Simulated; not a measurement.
The calculation used DFT PBE, scalar-relativistic, plane waves, PAW. Settings: cutoff 420 eV, Γ-centred meshes spaced at most about 0.3 Å⁻¹, and about 0.25 Å⁻¹ or finer for metals (2π included), Gaussian smearing. Cells run with spin keep no moment; the others have no spin polarisation.

Temperature and zero-point effects are left out.

Compare these two cells of V2MoS6, each relaxed at this level.

A.

```
V Mo S
1.0
     5.51364    0.00000    0.00000
    -2.75682    4.77495    0.00000
     0.00000    0.00000    6.88935
V Mo S
2 1 6
Direct
  0.33333 0.66667 0.00000
  0.66667 0.33333 0.00000
  0.00000 0.00000 0.00000
  0.65801 0.00000 0.78136
  0.34199 0.34199 0.78136
  0.00000 0.65801 0.78136
  0.34199 0.00000 0.21863
  0.00000 0.34199 0.21863
  0.65801 0.65801 0.21863
```

B.

```
V Mo S
1.0
     3.18519    0.00000    0.00000
    -1.59260    2.75846    0.00000
     0.00000    0.00000   20.21925
V Mo S
2 1 6
Direct
  0.33333 0.66667 0.33352
  0.66667 0.33333 0.66648
  0.00000 0.00000 0.00000
  0.00000 0.00000 0.73901
  0.33333 0.66667 0.07853
  0.66667 0.33333 0.40602
  0.00000 0.00000 0.26099
  0.33333 0.66667 0.59398
  0.66667 0.33333 0.92147
```

Problem. Which form is favoured at zero pressure, and by what margin per atom?

Solution. They are level within the accuracy (4 meV/atom apart, with A the lower in these runs). A has space group P-31m (No. 162), 20.2 Å³/atom and no gap on its mesh; B has space group P-3m1 (No. 164), 19.7 Å³/atom and no gap. In A, V has 6 S at 2.36 Å, 3 V at 3.18 Å and 3 Mo at 3.18 Å; Mo is surrounded by 6 S at 2.41 Å and 6 V at 3.18 Å; around S lie 2 V at 2.36 Å and 1 Mo at 2.41 Å. In B, V is surrounded by 6 S at 2.35 Å; Mo has 6 S at 2.43 Å; S on its first site is surrounded by 3 V at 2.35 Å; 2 more sites not described. Both come from invented guesses. The lowest form computed isn't among them: it has space group P-6m2 (No. 187), 21.8 Å³/atom and lies 99 meV/atom below the best shown.

For metals, differences of a few meV/atom aren't resolved. No dispersion correction is applied, so the spacing and binding between layers, chains or molecules are poorly described (P-31m, P-3m1), and this can change margins and order among such cells. No Hubbard U is applied to the 3d shell of V. Cells relaxed within their symmetry can be saddle points. Some structure types and database cells were kept out of the candidates from the start, so a known form may be missing.
